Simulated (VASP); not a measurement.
Write the native input for VASP 6.6.1 that does the following.

```
Task                   : single point
Functional             : PBE
Dispersion             : D3(BJ)
Potentials or basis    : VASP PAW PBE potentials, release 64 (Cd, Te)
Cutoff                 : 520 eV
k mesh                 : 6 × 6 × 1
Occupations            : gaussian, width 0.1 eV
Spin                   : no spin polarisation
Dipole correction      : yes
Further INCAR settings : ALGO = Fast; EDIFF = 1e-06; NBANDS = 16
```

The structure of CdTe lies in POSCAR:

```
CdTe
1.0
    3.1159092600      0.0000000000      0.0000000000
    0.0000000000      3.1159092600      0.0000000000
    0.0000000000      0.0000000000     18.0000000000
Cd Te
1 1
Direct
    0.0000000000      0.0000000000      0.3920833300
    0.0000000000      0.0000000000      0.6079166700
```

The cell was built by a generator and needn't be a form met in nature.

The input as run:

INCAR

```
PREC = Accurate
ENCUT = 520
EDIFF = 1E-6
ISMEAR = 0
SIGMA = 0.1
LREAL = False
LASPH = True
NELM = 60
ALGO = Fast
ISIF = 2
LWAVE = False
LCHARG = False
LDIPOL = True
IDIPOL = 3
DIPOL = 0.5 0.5 0.500
GGA = PE
IVDW = 12
NBANDS = 16
```

KPOINTS

```
Automatic mesh
0
Gamma
  6 6 1
```

Potentials or basis: VASP PAW PBE potentials, release 64 (Cd, Te).

Launch:

```bash
$ cat potpaw_PBE.64/Cd/POTCAR potpaw_PBE.64/Te/POTCAR > POTCAR
$ mpirun -np 1 vasp_std > vasp.out
```

It gave:

```yaml
Largest_force: 0.267 eV/Å
Band_gap_on_the_k_mesh: none (metal or under the smearing width)
Dispersion_energy_per_atom: -0.226 eV
```

It took 28 s on 1 thread of Intel(R) Xeon(R) Platinum 8488C (Sapphire Rapids), with other jobs on the host, peak memory 0.27 GiB.
